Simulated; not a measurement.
# CdSnAs2: how the settings move a single-point run

How sensitive is a single-point run of CdSnAs2 to its settings? A reference run comes first, then one run with altered input. The cell is built on a prototype (ordering on zincblende) and needn't be the phase found in nature.

Program: an electronic-structure code. Level of theory: reference: DFT, HSE06, plane waves, PAW. These are calculated values, not measurements.

1 further run of the same task is left out (it didn't finish).

## Step 1: Starting point

The structure is trigonal, space group R3m (No. 160). Conventional cell: a = 4.344 Å, b = 4.344 Å, c = 21.037 Å, α = 90.00°, β = 90.00°, γ = 120.00°. Cd (site symmetry 3m) is surrounded by 4 As at 2.58 to 2.77 Å. Sn (site symmetry 3m) has 4 As at 2.56 to 2.73 Å as nearest neighbours. As (site symmetry 3m) is surrounded by 1 Sn at 2.56 Å and 3 Cd at 2.58 Å. Around As (site symmetry 3m) lie 3 Sn at 2.73 Å and 1 Cd at 2.77 Å.

Structure file:

```xyz
4
Lattice="2.1722 1.2541 7.0125 -2.1722 1.2541 7.0125 0.0000 -2.5082 7.0125" Properties=species:S:1:pos:R:3 pbc="T T T"
Cd    2.1722    1.2541    7.1961
Sn    0.0000    0.0000   10.3660
As    0.0000    0.0000    7.8100
As    0.0000    0.0000   18.4559
```

## Step 2: Reference

Contents of input.yaml:

```yaml
crystal:
  lattice:
    - [2.1721968686, 1.2541184468, 7.0124900895]
    - [-2.1721968686, 1.2541184468, 7.0124900895]
    - [0.0, -2.5082368936, 7.0124900895]
  atoms:
    - { symbol: Cd, position: [1.0087300944, 0.0087300944, 0.0087300944] }
    - { symbol: Sn, position: [0.4927408475, 0.4927408475, 0.4927408475] }
    - { symbol: As, position: [0.3712437285, 0.3712437285, 0.3712437285] }
    - { symbol: As, position: [0.8772853297, 0.8772853297, 0.8772853297] }
kpoints:
  mp_grid: { grid: [4, 4, 4] }
hamiltonian:
  xc: hse06
scf:
  occupations: { method: fermi_dirac, width: 0.02 }
  n_extra_bands: 5
output:
  forces: true
  stress: true
  eigenvalues: true
```

Run with:

```
dft run input.yaml --threads 4 --pin off --max-ram 3686MiB --backend cpu --events-out ev --progress --plain --runs-dir out
```

## Step 3: Changing settings: exchange pbe, correlation pbe, coeff 0.1, omega 0.1

Changes to input.yaml since step 2:

```diff
@@ -13,3 +13,3 @@
 hamiltonian:
-  xc: hse06
+  xc: { exchange: pbe, correlation: pbe, exx: { coeff: 0.1, omega: 0.1 } }
 scf:
```

**Question.** What will these runs give? Wanted: for each run, ending; energy change; pressure; gap; force.

The runs gave:

```csv
run,ending,energy change,pressure (GPa),gap (eV),force (eV/Å),cycles,time
reference,converged,-,0.2,0.00,0.17,30,1.8 min
"1: exchange pbe, correlation pbe, coeff 0.1, omega 0.1",converged,not comparable,1.2,0.00,0.30,24,92 s
```

Residual by cycle in the longest SCF loop of each run; runs are numbered as in the table. The quantity is the density residual dr2, in eV.

```csv
cycle,reference,run 1
1,0.00382,0.00291
2,8.3e-4,7.7e-4
3,1.9e-4,1.3e-4
4,4.6e-5,4.4e-5
5,1.8e-5,1.4e-5
6,3.3e-6,3.1e-6
7,1.1e-6,1.2e-6
8,1.9e-7,2.6e-7
9,4.6e-8,2.8e-8
10,7.8e-9,5.5e-9
11,1.5e-9,1.5e-9
12,2.6e-10,2.5e-10
```

A change of functional puts the total energy on another scale; the pressure goes from 0.2 to 1.2 GPa and the largest force goes from 0.17 to 0.30 eV/Å. At this fixed cell a higher pressure means that this functional prefers a larger volume than the reference.

Time and hardware: 3 timed runs behind this (inputs of 4 atoms; 1 unconverged or failed) lasted 39 s to 1.8 min of wall time each, on 4 threads of Arm Neoverse N1. Of these: HSE06 single point, 1.8 min. The hosts were shared with other jobs. The program was a development build.
